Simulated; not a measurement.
The cell is an ordered 8-atom cell of B4Sb3P on the zincblende lattice (I-42m); cell and atoms were relaxed with r2SCAN. The symmetry is I-42m (No. 121, tetragonal); conventional cell a = 5.069 Å, c = 10.103 Å, 16.23 Å³ an atom. P has 4 B at 1.99 Å; B has 1 P at 1.99 Å and 3 Sb at 2.25–2.30 Å; Sb has 4 B at 2.25 Å; Sb has 4 B at 2.30 Å.

The questions ask for values computed with an electronic-structure code on this geometry. These are computed values for a non-magnetic cell that may be hypothetical; none is a measurement.

Given (8×8×8 mesh): With r2SCAN the valence top lies at Γ and the conduction bottom at Γ–M (0.32 of the way from Γ), 0.88 eV higher; the smallest vertical gap, at Γ, is 0.91 eV.

Q: How does the gap change from r2SCAN to PBE (8×8×8)?

A: With PBE the valence top lies at Γ and the conduction bottom at Γ–M (0.30 of the way from Γ), 0.75 eV higher; the smallest vertical gap, at Γ, is 0.79 eV. The gap differs by -0.13 eV from r2SCAN's.

Q: How does the gap change from r2SCAN to PBE+SOC (8×8×8)?

A: The PBE+SOC gap is indirect, 0.67 eV (Γ to Γ–M (0.32 of the way from Γ)), below the direct gap of 0.71 eV at Γ. Spin-orbit coupling itself accounts for -0.081 eV. The gap differs by -0.21 eV from r2SCAN's.

Q: Order these levels by the gap that they give, smallest first.
A. PBE
B. PBE0
C. HSE06
D. r2SCAN

A: A (0.75 eV), D (0.88 eV), C (1.30 eV), B (1.96 eV).

Q: Roughly how does the cost of the PBE0 run (4×4×4) compare with r2SCAN's (8×8×8)?

A: About 6 times as much (8 core-minutes against 80 core-seconds, on 4 threads of Arm Neoverse V1 (shared host)).

Only the levels marked +SOC include spin-orbit coupling.

Where an edge lies off the special points, it is a point of the mesh or the k point where a search put PBE's edge or least direct gap, reused for the other functionals, whose own edges may lie a little apart.

The meshes of the hybrids are coarse, so their gaps aren't converged to the digits shown.
